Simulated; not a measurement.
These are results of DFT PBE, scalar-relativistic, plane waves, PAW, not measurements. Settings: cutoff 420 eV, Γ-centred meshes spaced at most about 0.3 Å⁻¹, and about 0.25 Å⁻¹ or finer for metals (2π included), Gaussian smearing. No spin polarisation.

These are static total energies at zero pressure.

Task: Order these relaxed structures of Mg4S by energy, lowest first, with the energy over the lowest of them.
A.

```xyz
5
Lattice="1.7480 1.0092 10.6863 -1.7480 1.0092 10.6863 0.0000 -2.0184 10.6863" Properties=species:S:1:pos:R:3 pbc="T T T"
Mg    0.0000    0.0000   19.8138
Mg    0.0000    0.0000    6.6196
Mg    0.0000    0.0000   25.4394
Mg    0.0000    0.0000   12.2452
S     0.0000    0.0000    0.0000
```

B.

```xyz
5
Lattice="3.6491 0.0000 0.0000 0.0000 3.6491 0.0000 0.0000 0.0000 8.3718" Properties=species:S:1:pos:R:3 pbc="T T T"
Mg    0.0000    0.0000    0.0000
Mg    1.8245    1.8245    1.6254
Mg    1.8245    1.8245    6.7465
Mg    0.0000    0.0000    4.1859
S     1.8245    1.8245    4.1859
```

C.

```xyz
10
Lattice="3.5007 0.0000 0.0000 -1.7503 3.0317 0.0000 0.0000 0.0000 21.1796" Properties=species:S:1:pos:R:3 pbc="T T T"
Mg    0.0000    0.0000   15.5698
Mg    1.7503    1.0106   13.0879
Mg    0.0000    0.0000    0.0000
Mg    1.7503    1.0106    3.1158
Mg    0.0000    2.0211   18.0637
Mg    0.0000    0.0000    5.6098
Mg    0.0000    2.0211    8.0917
Mg    0.0000    0.0000   10.5898
S     0.0000    2.0211    1.5583
S     1.7503    1.0106   19.6212
```

Result: C (0 meV/atom), A (41 meV/atom), B (78 meV/atom). Forms: C P-3m1; A R-3m; B P4/mmm. Counting Mg atoms around S (those within 1.25 times the shortest such distance or 1.15 times the sum of covalent radii): C has S 6; A has S 6; B has S 6. All come from invented guesses.

Cells relaxed within their symmetry can be saddle points. Some structure types and database cells were kept out of the candidates from the start, so a known form may be missing.
